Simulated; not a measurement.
Method: DFT PBE, scalar-relativistic, plane waves, PAW. All cells share a 420 eV cutoff and Γ-centred k meshes spaced at most about 0.3 Å⁻¹ (about 0.25 or finer for metals, 2π included). No spin polarisation.

Each guess is relaxed in cell and atoms at zero pressure, on a coarse mesh first where it starts far from rest and then on a converged one. The steps can't lower the symmetry of the start, but it can rise. Energies are static (0 K, no zero-point motion).

Two unrelaxed guesses for Ta3W2:

A.

```cif
data_structure
_symmetry_space_group_name_H-M 'I4/mmm'
_symmetry_Int_Tables_number 139
_cell_length_a 2.8854
_cell_length_b 2.8854
_cell_length_c 20.4029
_cell_angle_alpha 90.000
_cell_angle_beta 90.000
_cell_angle_gamma 90.000
_cell_volume 169.87
loop_
_atom_site_label
_atom_site_type_symbol
_atom_site_symmetry_multiplicity
_atom_site_Wyckoff_symbol
_atom_site_fract_x
_atom_site_fract_y
_atom_site_fract_z
_atom_site_occupancy
Ta1 Ta 4 e 0.50000 0.50000 0.30000 1
Ta2 Ta 2 a 0.00000 0.00000 0.00000 1
W1 W 4 e 0.00000 0.00000 0.40000 1
```

B.

```cif
data_structure
_symmetry_space_group_name_H-M 'Fmmm'
_symmetry_Int_Tables_number 69
_cell_length_a 3.2388
_cell_length_b 4.5803
_cell_length_c 22.9015
_cell_angle_alpha 90.000
_cell_angle_beta 90.000
_cell_angle_gamma 90.000
_cell_volume 339.73
loop_
_atom_site_label
_atom_site_type_symbol
_atom_site_symmetry_multiplicity
_atom_site_Wyckoff_symbol
_atom_site_fract_x
_atom_site_fract_y
_atom_site_fract_z
_atom_site_occupancy
Ta1 Ta 8 i 0.50000 0.00000 0.40000 1
Ta2 Ta 4 b 0.50000 0.00000 0.00000 1
W1 W 8 i 0.50000 0.00000 0.20000 1
```

Task: Which guess leads to the lower structure, and by how much?

Result: A ends lower, by 51 meV/atom. A: I4/mmm at 17.0 Å³/atom → I4/mmm at 17.3 Å³/atom; B: Fmmm at 17.0 Å³/atom → Fmmm at 17.3 Å³/atom. Counting all near atoms (those within 1.25 times the shortest distance at each site; a plus sign parts nearer from farther groups), the end of A and the end of B both have Ta 8+6, W 8+6. End of A. Conventional cell: a = 3.256 Å, c = 16.310 Å. Ta on a site of symmetry 4mm has 4 W at 2.79 Å, 4 Ta at 2.89 Å, 5 Ta at 3.20–3.26 Å and 1 W at 3.32 Å; Ta on a site of symmetry 4/mmm has 8 W at 2.82 Å and 6 Ta at 3.20–3.26 Å; around W lie 8 Ta at 2.79–2.82 Å, 5 W at 3.26 Å and 1 Ta at 3.32 Å. End of B. Conventional cell: a = 3.242 Å, b = 4.645 Å, c = 22.963 Å. Ta on a site of symmetry mm2 is surrounded by 2 W at 2.79 Å, 6 Ta at 2.83–2.89 Å, 4 Ta at 3.24–3.33 Å and 2 W at 3.25 Å; Ta on a site of symmetry mmm is surrounded by 8 Ta at 2.83–2.89 Å and 6 Ta at 3.24–3.33 Å; W is surrounded by 6 W at 2.71–2.83 Å, 2 Ta at 2.79 Å, 4 W at 3.18–3.24 Å and 2 Ta at 3.25 Å.

Cells without such a test can be saddle points. Shaken at random and relaxed again, the end of B came back. Spin–orbit coupling, which can matter for Ta and W, is left out.
